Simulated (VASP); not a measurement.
# A VASP 6.6.1 single-point calculation on CuCl

INCAR

```
NELM = 120
NBANDS = 16
LASPH = .TRUE.
ENCUT = 520
IBRION = -1
GGA = RE
EDIFF = 1E-7
NSW = 0
PREC = Accurate
ISMEAR = 2
ISIF = 2
LCHARG = .FALSE.
LWAVE = .FALSE.
SIGMA = 0.1
AMIX = 0.6
LREAL = .FALSE.
```

KPOINTS

```
KPOINTS created by Atomic Simulation Environment
0
Gamma
8 8 8
0 0 0
```

POSCAR

```
Cu Cl
 1.0000000000000000
     0.0133937809000000    2.6787561796000001    2.6787561796000001
     2.6787561796000001    0.0133937809000000    2.6787561796000001
     2.6921499605000001    2.6921499605000001    0.0000000000000000
 Cu  Cl
   1   1
Cartesian
 -0.0000000000000000 -0.0000000000000000  0.0086490049873686
  1.3460749802500003  1.3460749802500003  1.3307290848126314
```

The recommended PBE PAW datasets give the neutral cell 18 valence electrons.

Command

```
mpirun -np 1 vasp_std
```

OSZICAR

```
N       E                     dE             d eps       ncg     rms          rms(c)
DAV:   1     0.114995291674E+03    0.11500E+03   -0.84867E+03  3072   0.138E+03
DAV:   2     0.320479557704E+01   -0.11179E+03   -0.10142E+03  3368   0.264E+02
DAV:   3    -0.566726870872E+01   -0.88721E+01   -0.87554E+01  3896   0.771E+01
DAV:   4    -0.588418737496E+01   -0.21692E+00   -0.21666E+00  3768   0.117E+01
DAV:   5    -0.589244663113E+01   -0.82593E-02   -0.82588E-02  4312   0.252E+00    0.533E+00
DAV:   6    -0.594714912100E+01   -0.54702E-01   -0.24515E+00  3768   0.437E+01    0.399E+00
DAV:   7    -0.569272210609E+01    0.25443E+00   -0.12312E+00  3112   0.358E+01    0.180E+00
DAV:   8    -0.569448769720E+01   -0.17656E-02   -0.44539E-02  4392   0.248E+00    0.697E-01
DAV:   9    -0.569496056382E+01   -0.47287E-03   -0.26228E-03  4624   0.103E+00    0.970E-02
DAV:  10    -0.569506105527E+01   -0.10049E-03   -0.61078E-04  3864   0.174E-01    0.412E-02
DAV:  11    -0.569506327652E+01   -0.22213E-05   -0.19664E-05  4616   0.445E-02    0.127E-02
DAV:  12    -0.569506250904E+01    0.76748E-06   -0.24823E-06  3840   0.334E-02    0.531E-03
DAV:  13    -0.569506303407E+01   -0.52504E-06   -0.18606E-06  3608   0.110E-02    0.961E-04
DAV:  14    -0.569506306706E+01   -0.32981E-07   -0.54123E-08  3320   0.239E-03
   1 F= -.56950631E+01 E0= -.56951653E+01  d E =0.408908E-03
```

From OUTCAR

```
k-points           NKPTS =     95   k-points in BZ     NKDIM =     95   number of bands    NBANDS=     16

   NELECT =      18.0000    total number of electrons

   dimension x,y,z NGX =    28 NGY =   28 NGZ =   28
   dimension x,y,z NGXF=    56 NGYF=   56 NGZF=   56

  energy-cutoff  :      520.00
  volume of cell :       38.44
      direct lattice vectors                 reciprocal lattice vectors
     0.013393781  2.678756180  2.678756180    -0.187591751  0.187591751  0.186653792
     2.678756180  0.013393781  2.678756180     0.187591751 -0.187591751  0.186653792
     2.692149961  2.692149961  0.000000000     0.185725167  0.185725167 -0.186653792

 k-points in reciprocal lattice and weights: KPOINTS created by Atomic Simulation Env
   0.00000000  0.00000000  0.00000000       0.002
   0.12500000 -0.00000000  0.00000000       0.008
   0.25000000 -0.00000000  0.00000000       0.008
   0.37500000 -0.00000000  0.00000000       0.008
   0.50000000 -0.00000000  0.00000000       0.004
   0.12500000  0.12500000  0.00000000       0.004
   0.25000000  0.12500000  0.00000000       0.008
   0.37500000  0.12500000  0.00000000       0.008
   ...

 E-fermi :   4.3377

 k-point     1 :       0.0000    0.0000    0.0000
  band No.  band energies     occupation
      1     -12.9140      2.00000
      2      -0.8091      2.00000
      3      -0.7782      2.00000
      4      -0.7462      2.00000
      5       2.7597      2.00000
      6       2.7599      2.00000
      7       4.3156      1.44975
      8       4.3247      1.27004
      9       4.3338      1.08127
     10       5.0274      0.00000
     11      11.0165      0.00000
     12      11.0896      0.00000
     13      11.1632      0.00000
     14      16.0702      0.00000
     15      16.0730      0.00000
     16      17.4345      0.00000

 k-point     2 :       0.1250   -0.0000    0.0000
  band No.  band energies     occupation
      1     -12.8482      2.00000
      2      -1.0613      2.00000
      3      -0.8035      2.00000
      4      -0.7646      2.00000
      5       2.7499      2.00000
      6       2.7515      2.00000
      7       3.9527      2.00000
      8       4.2492      2.09917
      9       4.2544      2.09062
     10       5.6810      0.00000
     11      10.7988      0.00000
     12      11.2317      0.00000
     13      11.3161      0.00000
     14      15.5303      0.00000
     15      15.5508      0.00000
     16      17.7936      0.00000

 k-point     3 :       0.2500   -0.0000    0.0000
  band No.  band energies     occupation
      1     -12.6829      2.00000
      2      -1.7030      2.00000
      3      -0.7926      2.00000
      4      -0.7622      2.00000
      5       2.7492      2.00000
      6       2.7555      2.00000
      7       3.4589      2.00000
      8       4.0563      1.99865
      9       4.0656      1.99805
     10       6.6813      0.00000
     11      10.5032      0.00000
     12      11.5649      0.00000
     13      11.6042      0.00000
     14      15.2882      0.00000
     15      15.3578      0.00000
     16      16.8776      0.00000

 ...

  Total        1.0249282      1.0249282      1.0257643     -0.0349936      0.0000000      0.0000000
  in kB       42.7154842     42.7154842     42.7503288     -1.4584150      0.0000000      0.0000000
  external PRESSURE =      42.7270991 kB  Pullay stress =       0.0000000 kB

 POSITION                                       TOTAL-FORCE (eV/Angst)
 -----------------------------------------------------------------------------------
      2.69215      2.69215      0.00865         0.000000      0.000000      0.005205
      1.34607      1.34607      1.33073         0.000000      0.000000     -0.005205
 -----------------------------------------------------------------------------------
    total drift:                               -0.000002     -0.000002      0.000241

  FREE ENERGIE OF THE ION-ELECTRON SYSTEM (eV)
  ---------------------------------------------------
  free  energy   TOTEN  =        -5.6950630671 eV

  energy  without entropy=       -5.6954719751  energy(sigma->0) =       -5.69516529
```

It converged. Results: gap between bands v and c on the k mesh 0.69 eV; least direct gap on the k mesh 0.69 eV; pressure 4.3 GPa. Band v is the last that the valence electrons fill when counted band by band, and c is the next.

On sound settings PBE gives a gap of 0.59 eV on its mesh and a pressure of 2.1 GPa for the intended cell.

The run took about 42 s on one core of a shared host (Intel Xeon Platinum 8488C) and held 0.19 GiB at most.
